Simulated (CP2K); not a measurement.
A run of CP2K 2026.2:

nbw_bands.inp

```
&GLOBAL
  PROJECT nbw_bands
  RUN_TYPE ENERGY_FORCE
  PRINT_LEVEL LOW
&END GLOBAL
&FORCE_EVAL
  METHOD QS
  STRESS_TENSOR ANALYTICAL
  &DFT
    BASIS_SET_FILE_NAME BASIS_MOLOPT_UZH
    POTENTIAL_FILE_NAME GTH_POTENTIALS
    &MGRID
      CUTOFF 450
      REL_CUTOFF 60
      NGRIDS 5
    &END MGRID
    &QS
      METHOD GPW
      EPS_DEFAULT 1.0E-9
    &END QS
    &KPOINTS
      SCHEME MONKHORST-PACK 9 9 9
      GAMMA_CENTERED T
      SYMMETRY T
      SYMMETRY_BACKEND SPGLIB
    &END KPOINTS
    &SCF
      SCF_GUESS ATOMIC
      EPS_SCF 1.0E-6
      MAX_SCF 100
      ADDED_MOS 16
      CHOLESKY OFF
      EPS_EIGVAL 1.0E-7
      &DIAGONALIZATION ON
        ALGORITHM STANDARD
      &END DIAGONALIZATION
      &MIXING ON
        METHOD BROYDEN_MIXING
        ALPHA 0.4
        BETA 1.5
        NBUFFER 8
      &END MIXING
      &SMEAR ON
        METHOD FERMI_DIRAC
        ELECTRONIC_TEMPERATURE [K] 300.557
      &END SMEAR
    &END SCF
    &XC
      &XC_FUNCTIONAL
        &LDA_X
        &END LDA_X
        &LDA_C_PW
        &END LDA_C_PW
      &END XC_FUNCTIONAL
    &END XC
    &PRINT
      &KPOINTS ON
      &END KPOINTS
      &MULLIKEN ON
      &END MULLIKEN
      &MO ON
        ENERGIES T
        OCCUPATION_NUMBERS T
        &EACH
          QS_SCF 0
        &END EACH
        ADD_LAST NUMERIC
      &END MO
      &BAND_STRUCTURE
        FILE_NAME bands.bs
        ADDED_MOS 4
        &KPOINT_SET
          UNITS B_VECTOR
          NPOINTS 10
          SPECIAL_POINT GAMMA 0.00000000 0.00000000 0.00000000
          SPECIAL_POINT X 0.50000000 0.00000000 0.50000000
          SPECIAL_POINT W 0.50000000 0.25000000 0.75000000
          SPECIAL_POINT K 0.37500000 0.37500000 0.75000000
          SPECIAL_POINT GAMMA 0.00000000 0.00000000 0.00000000
          SPECIAL_POINT L 0.50000000 0.50000000 0.50000000
          SPECIAL_POINT U 0.62500000 0.25000000 0.62500000
          SPECIAL_POINT W 0.50000000 0.25000000 0.75000000
          SPECIAL_POINT L 0.50000000 0.50000000 0.50000000
          SPECIAL_POINT K 0.37500000 0.37500000 0.75000000
        &END KPOINT_SET
        &KPOINT_SET
          UNITS B_VECTOR
          NPOINTS 10
          SPECIAL_POINT U 0.62500000 0.25000000 0.62500000
          SPECIAL_POINT X 0.50000000 0.00000000 0.50000000
        &END KPOINT_SET
      &END BAND_STRUCTURE
    &END PRINT
  &END DFT
  &SUBSYS
    &CELL
      A 3.7891589662 0.0000000000 0.0000000000
      B 1.8945794831 3.2815079237 0.0000000000
      C 1.8945794831 1.0938359746 3.0938353405
      PERIODIC XYZ
    &END CELL
    &COORD
      SCALED
      Nb  0.0000000000 0.0000000000 0.0000000000
      W   0.5000000000 0.5000000000 0.5000000000
    &END COORD
    &KIND Nb
      BASIS_SET TZVP-MOLOPT-PBE-GTH-q13
      POTENTIAL GTH-PADE-q13
    &END KIND
    &KIND W
      BASIS_SET TZVP-MOLOPT-PBE-GTH-q14
      POTENTIAL GTH-PADE-q14
    &END KIND
    &PRINT
      &ATOMIC_COORDINATES ON
      &END ATOMIC_COORDINATES
      &CELL ON
      &END CELL
    &END PRINT
  &END SUBSYS
  &PRINT
    &FORCES ON
    &END FORCES
    &STRESS_TENSOR ON
    &END STRESS_TENSOR
  &END PRINT
&END FORCE_EVAL
```

Potentials or basis: GTH_POTENTIALS Nb GTH-PADE-q13, W GTH-PADE-q14; TZVP-MOLOPT-PBE-GTH basis.

The run is started by

```sh
$ OMP_NUM_THREADS=1 cp2k.psmp -i nbw_bands.inp -o nbw_bands.out
```

Hardware: 1 thread of Arm Neoverse V1, on a shared host.

Q: Estimate the wall time of this run.

A: Wall time 89 s on 1 thread of Arm Neoverse V1, on a shared host, peak memory 0.38 GiB. Counts: scf iterations 13, k points 35, basis 70, bands 30, force evaluations 1.
